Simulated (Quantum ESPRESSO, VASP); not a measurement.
Given: the input of a run of VASP 6.6.1 on CuOF. The cell comes from a database or a generator and needn't be the stable form of this composition.

File INCAR:

```
PREC = Accurate
ENCUT = 520
EDIFF = 1E-7
ISMEAR = -1
SIGMA = 0.05
LREAL = F
LASPH = T
NELM = 100
ALGO = Normal
ISIF = 2
LWAVE = F
LCHARG = F
GGA = PE
NBANDS = 19
```

KPOINTS

```
regular mesh
0
Gamma
  12 12 12
```

Contents of POSCAR:

```
CuOF
1.0
    0.0000000000      1.9588113700      5.7264240300
    1.3609829100      0.0000000000      5.7264240300
    1.3609829100      1.9588113700      0.0000000000
Cu O F
1 1 1
Direct
    0.6709570300      0.6709570300      0.3290429700
    0.9973430000      0.9973430000      0.0026570000
    0.3316990100      0.3316990100      0.6683009900
```

Potentials or basis: VASP PAW PBE potentials, release 64 (Cu, O, F).

Launch:

```sh
$ cat potpaw_PBE.64/Cu/POTCAR potpaw_PBE.64/O/POTCAR potpaw_PBE.64/F/POTCAR > POTCAR
$ mpirun -np 1 vasp_std > vasp.out
```

Task: Set up the same calculation for Quantum ESPRESSO 7.5. Potentials or basis there: SSSP 1.3 efficiency PBE, cutoff 748 eV.

Result: As run (cutoffs and basis follow the program's own potentials, and thresholds, step limits or extra output files can differ):

Contents of pw.in:

```
&CONTROL
  calculation = 'scf'
  prefix = 'pwscf'
  outdir = './tmp'
  pseudo_dir = './pseudo'
  tprnfor = .true.
  tstress = .true.
  disk_io = 'low'
/
&SYSTEM
  ibrav = 0
  nat = 3
  ntyp = 3
  ecutwfc = 55
  ecutrho = 440
  nbnd = 19
  occupations = 'smearing'
  smearing = 'fd'
  degauss = 0.00367493
/
&ELECTRONS
  conv_thr = 6d-10
  electron_maxstep = 120
  mixing_beta = 0.5
/
ATOMIC_SPECIES
Cu    63.5460 Cu.paw.z_11.ld1.psl.v1.0.0-low.upf
O     15.9990 O.pbe-n-kjpaw_psl.0.1.UPF
F     18.9984 f_pbe_v1.4.uspp.F.UPF
CELL_PARAMETERS angstrom
   0.0000000000    1.9588113700    5.7264240300
   1.3609829100    0.0000000000    5.7264240300
   1.3609829100    1.9588113700    0.0000000000
ATOMIC_POSITIONS crystal
Cu     0.6709570300    0.6709570300    0.3290429700
O      0.9973430000    0.9973430000    0.0026570000
F      0.3316990100    0.3316990100    0.6683009900
K_POINTS automatic
12 12 12 0 0 0
```

The input pp_density.in:

```
&INPUTPP
  prefix = 'pwscf'
  outdir = './tmp'
  filplot = 'density.dat'
  plot_num = 0
/
&PLOT
  nfile = 1
  filepp(1) = 'density.dat'
  iflag = 3
  output_format = 6
  fileout = 'density.cube'
/
```

pp_potential.in

```
&INPUTPP
  prefix = 'pwscf'
  outdir = './tmp'
  filplot = 'potential.dat'
  plot_num = 11
/
&PLOT
  nfile = 1
  filepp(1) = 'potential.dat'
  iflag = 3
  output_format = 6
  fileout = 'potential.cube'
/
```

Potentials or basis: SSSP 1.3 efficiency PBE.

The run is started by

```bash
$ OMP_NUM_THREADS=1 pw.x -in pw.in > pw.out
$ OMP_NUM_THREADS=1 pp.x -in pp_density.in > pp_density.out
$ OMP_NUM_THREADS=1 pp.x -in pp_potential.in > pp_potential.out
```

Both were run:

|  | VASP | Quantum ESPRESSO |
| --- | --- | --- |
| Pressure | -3.9 GPa | -4.1 GPa |
| Largest force | 2.312 eV/Å | 2.326 eV/Å |

Pressure is positive in compression.

Wall times: PBE single point in Quantum ESPRESSO, 4.6 min on one thread of Intel Xeon Platinum 8488C (Sapphire Rapids). The hosts were shared with other jobs, which can slow a run.
